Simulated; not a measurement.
Computed with DFT PBE, scalar-relativistic, plane waves, PAW. Settings: cutoff 420 eV, Γ-centred meshes spaced at most about 0.3 Å⁻¹, and about 0.25 Å⁻¹ or finer for metals (2π included), Gaussian smearing. Spin is collinear in cells that carry moments; the others ran without spin or lost their moments.

Each guess is relaxed in cell and atoms at zero pressure, on a coarse mesh first where it starts far from rest and then on a converged one. The steps can't lower the symmetry of the start, but it can rise. Energies are static (0 K, no zero-point motion).

Two unrelaxed guesses for Mg₂TiN₂:

A. (collinear spin from parallel moments)

```
Mg Ti N
1.0
     3.87180    0.00000    0.00000
     0.00000    3.87180    0.00000
     0.00000    0.00000    5.21538
Mg Ti N
2 1 2
Direct
  0.50000 0.50000 0.19907
  0.50000 0.50000 0.80093
  0.00000 0.00000 0.00000
  0.00000 0.50000 0.50000
  0.50000 0.00000 0.50000
```

B. (collinear spin from parallel moments)

```
Mg Ti N
1.0
     4.28691    0.00000    0.00000
    -2.14346    3.71257    0.00000
     0.00000    0.00000    4.91616
Mg Ti N
2 1 2
Direct
  0.33333 0.66667 0.72984
  0.66667 0.33333 0.27016
  0.00000 0.00000 0.00000
  0.00000 0.00000 0.62180
  0.00000 0.00000 0.37820
```

Question: Do they relax into the same structure? If not, which is lower?

Answer: No. B ends lower, by 0.83 eV/atom. A: P4/mmm at 15.6 Å³/atom → P4/mmm at 13.6 Å³/atom; B: P-3m1 at 15.6 Å³/atom → P-3m1 at 14.2 Å³/atom. Counting N atoms around Mg and Ti (those within 1.25 times the shortest such distance or 1.15 times the sum of covalent radii; the shortest distance is added where it is long for a bond), the end of A has Mg 4, Ti 8 from 3.1 Å and the end of B has Mg 3, Ti 2. The end of B holds N–N pairs (shortest 1.42 Å); in the end of A the shortest N–N distance is 2.61 Å. End of A. Conventional cell: a = 3.691 Å, c = 4.991 Å. Mg has 4 N at 2.17 Å, 1 Mg at 2.29 Å, 1 Mg at 2.70 Å and 4 Ti at 2.94 Å; Ti is surrounded by 8 Mg at 2.94 Å and 8 N at 3.10 Å; around N lie 4 Mg at 2.17 Å, 4 N at 2.61 Å and 4 Ti at 3.10 Å. End of B. Conventional cell: a = 3.908 Å, c = 5.355 Å. Around Mg lie 3 N at 2.30 Å and 3 Ti at 2.71 Å; Ti is surrounded by 2 N at 1.97 Å and 6 Mg at 2.71 Å; N is surrounded by 1 N at 1.42 Å, 1 Ti at 1.97 Å and 3 Mg at 2.30 Å.

Ends held by symmetry can be saddle points. Neither end is the lowest form computed: that has space group P-3m1 (No. 164) and lies 1.02 eV/atom below the better end. Even the lowest of the cells shown lies +0.03 eV/atom against the elements. Another magnetic order may lie lower. Some types were kept out of the candidates beforehand, so the set may lack a known form.
